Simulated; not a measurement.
**Relaxing Nb3Au**

Computed with DFT PBE, scalar-relativistic, plane waves, PAW. Cutoff 420 eV, Γ-centred k mesh, Gaussian smearing, no spin polarisation in the final step.

Nb3Au was placed on the Cu3Au (L1_2) structure type (Pm-3m, No. 221), with Nb in place of Cu, at a guessed volume.

```xyz
4
Lattice="4.1412 0.0000 0.0000 0.0000 4.1412 0.0000 0.0000 0.0000 4.1412" Properties=species:S:1:pos:R:3 pbc="T T T"
Nb    0.0000    2.0706    2.0706
Nb    2.0706    0.0000    2.0706
Nb    2.0706    2.0706    0.0000
Au    0.0000    0.0000    0.0000
```

Cell and atoms relax at zero pressure; the relaxation can't lower the symmetry of the start.

Formation energies are uncorrected and refer to the elements' standard structures at the same level.

Problem. What does it relax into?

Solution. It keeps Pm-3m (No. 221). The result has the Cu3Au (L1_2) structure. Conventional cell: a = 4.151 Å. Around Nb lie 4 Au at 2.94 Å and 8 Nb at 2.94 Å; Au has 12 Nb at 2.94 Å.

Space group Pm-3m (No. 221). a = 4.151 Å, b = 4.151 Å, c = 4.151 Å, α = 90.00°, β = 90.00°, γ = 90.00°
```csv
atom,site,symmetry,x,y,z
Nb,3c,4/mm.m,0.0000,0.5000,0.5000
Au,1a,m-3m,0.0000,0.0000,0.0000
```

Problem. What are its volume, energy, density and gap?

Solution. The volume per atom is 17.88 Å³. The density is 11.04 g/cm³. The energy over the elements is -0.03 eV/atom and the gap on the 12×12×12 mesh is 0 eV (a metal).

The final run used a 12×12×12 mesh on its 4-atom cell and 0.10 eV smearing. The k mesh leaves about 4 meV/atom of noise in metals. Spin–orbit coupling is left out. A structure relaxed within its symmetry needn't be a true minimum.

Cost: 2 runs of about 0.74 core-minutes in all, on Arm Neoverse V2 (shared hosts).